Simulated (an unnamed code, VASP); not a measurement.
**Two plane-wave programs on RbCl**

Contents of INCAR:

```
ALGO = Normal
EDIFF = 1E-6
ENCUT = 520
GGA = PE
ISIF = 2
ISMEAR = 0
LASPH = True
LCHARG = False
LREAL = False
LWAVE = False
NBANDS = 15
NELM = 100
PREC = Accurate
SIGMA = 0.02
```

The input KPOINTS:

```
k-points
0
Gamma
  6 6 6
```

POSCAR

```
RbCl
1.0
    0.0000000000      3.6308000000      3.6308000000
    3.6308000000      0.0000000000      3.6308000000
    3.6308000000      3.6308000000      0.0000000000
Rb Cl
1 1
Direct
    0.0000000000      0.0000000000      0.0000000000
    0.2500000000      0.2500000000      0.2500000000
```

Input for the unnamed code:

```yaml
crystal:
  lattice:
    - [0.0, 3.6308, 3.6308]
    - [3.6308, 0.0, 3.6308]
    - [3.6308, 3.6308, 0.0]
  atoms:
    - { symbol: Rb, position: [0.0, 0.0, 0.0] }
    - { symbol: Cl, position: [0.25, 0.25, 0.25] }
basis:
  ecutwfc: 420
kpoints:
  mp_grid: { grid: [6, 6, 6] }
hamiltonian:
  xc: pbe
scf:
  occupations: { method: gaussian, width: 0.02 }
output:
  forces: true
  stress: true
  eigenvalues: true
```

Alike in both runs: task single point; functional PBE; k mesh 6 × 6 × 6; occupations gaussian, width 0.02 eV; no spin polarisation.

|  | VASP | unnamed code |
| --- | --- | --- |
| version | VASP 6.6.1 | unnamed code |
| potentials or method | VASP PAW PBE potentials, release 64 (Rb_sv, Cl) | scalar-relativistic, plane waves, PAW |
| plane-wave cutoff (eV) | 520 | 420 |
| valence electrons in the cell | 16 | 16 |

|  | VASP | unnamed code | unnamed code less VASP |
| --- | --- | --- | --- |
| gap on the k mesh at the Fermi level (eV) | 4.56 | 4.56 | 0.000 |
| least direct gap on the mesh (eV) | 4.72 | 4.72 | +0.001 |
| pressure (GPa) | 0.7 | 0.7 | 0.00 |

A k mesh can miss the band edges. As with any semilocal functional, this PBE gap is likely too small.

Time and hardware:

- unnamed code: 3.2 s of wall time on 1 thread (processor not recorded), started by `dft run input.yaml --threads 1 --pin off --max-ram 1228MiB --backend cpu --events-out ev --progress --plain --runs-dir out`.

Each run was timed once on a host shared with other jobs, which can slow it. A time includes anything else that the run computed. The unnamed code was a development build.
